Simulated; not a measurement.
Method: DFT PBE, scalar-relativistic, plane waves, PAW. All cells share a 420 eV cutoff and Γ-centred k meshes spaced at most about 0.3 Å⁻¹ (about 0.25 or finer for metals, 2π included). No spin polarisation in the final relaxations.

All energies are static (0 K, no zero-point motion). All come from trial cells, and lower structures may exist.

**Question.** Which of these relaxed structures of AlGa₂N₂ is the lowest in energy?
A.

Space group P-3m1 (No. 164). a = 3.244 Å, b = 3.244 Å, c = 8.707 Å, α = 90.00°, β = 90.00°, γ = 120.00°
```json
{"atom": "Al", "site": "1b", "symmetry": "-3m.", "x": "0.0000", "y": "0.0000", "z": "0.5000"}
{"atom": "Ga", "site": "2d", "symmetry": "3m.", "x": "0.6667", "y": "0.3333", "z": "0.1474"}
{"atom": "N", "site": "2d", "symmetry": "3m.", "x": "0.6667", "y": "0.3333", "z": "0.8542"}
```

B.

Space group R-3m:H (No. 166). a = 3.320 Å, b = 3.320 Å, c = 20.793 Å, α = 90.00°, β = 90.00°, γ = 120.00°
| atom | site | symmetry | x | y | z |
| --- | --- | --- | --- | --- | --- |
| Al | 3b | -3m | 0.6667 | 0.3333 | 0.8333 |
| Ga | 6c | 3m | 0.3333 | 0.6667 | 0.9339 |
| N | 6c | 3m | 0.6667 | 0.3333 | 0.7289 |

C.

Space group I4/mmm (No. 139). a = 3.913 Å, b = 3.913 Å, c = 8.336 Å, α = 90.00°, β = 90.00°, γ = 90.00°
| atom | site | symmetry | x | y | z |
| --- | --- | --- | --- | --- | --- |
| Al | 2a | 4/mmm | 0.0000 | 0.0000 | 0.0000 |
| Ga | 4e | 4mm | 0.0000 | 0.0000 | 0.3421 |
| N | 4d | -4m2 | 0.0000 | 0.5000 | 0.2500 |

D.

Space group I4/mmm (No. 139). a = 4.142 Å, b = 4.142 Å, c = 9.296 Å, α = 90.00°, β = 90.00°, γ = 90.00°
```json
{"atom": "Al", "site": "2b", "symmetry": "4/mmm", "x": "0.5000", "y": "0.5000", "z": "0.0000"}
{"atom": "Ga", "site": "4d", "symmetry": "-4m2", "x": "0.0000", "y": "0.5000", "z": "0.2500"}
{"atom": "N", "site": "4e", "symmetry": "4mm", "x": "0.0000", "y": "0.0000", "z": "0.3022"}
```

**Answer.** B. It has space group R-3m (No. 166); the next, A, with space group P-3m1 (No. 164), lies 86 meV/atom higher. Counting N atoms around Al and Ga (those within 1.25 times the shortest such distance or 1.15 times the sum of covalent radii, 1.27 where that leaves under three; the shortest distance is added where it exceeds 1.18 times the sum of covalent radii), the lowest has Al 2, Ga 3 and the next has Al 6 from 3.6 Å, Ga 3.

No dispersion correction is applied, so the spacing and binding between layers, chains or molecules are poorly described (R-3m, P-3m1), and this can change margins and order among such cells. In R-3m, P-3m1, I4/mmm at 15.9 Å³/atom, I4/mmm at 12.8 Å³/atom an odd number of electrons in the primitive cell allows no gap without spin; a larger cell or a magnetic state could open one. A magnetic state wasn't ruled out in cells without spin, among them R-3m. Cells relaxed within their symmetry can be saddle points. Some structure types and database cells were kept out of the candidates from the start, so a known form may be missing.

Cost: 4 of the runs behind this (PBE cell relaxation; inputs of 5 atoms) took 3.8 to 5.8 min of wall time each, on one thread of Intel Xeon at 2.5 GHz (Skylake/Cascade Lake). Launch command: `dft run input.yaml --threads 1 --pin off --max-ram 2560MiB --backend cpu --events-out ev --progress --plain --runs-dir out`. The hosts were shared, so the times are rough. The program was a development build.
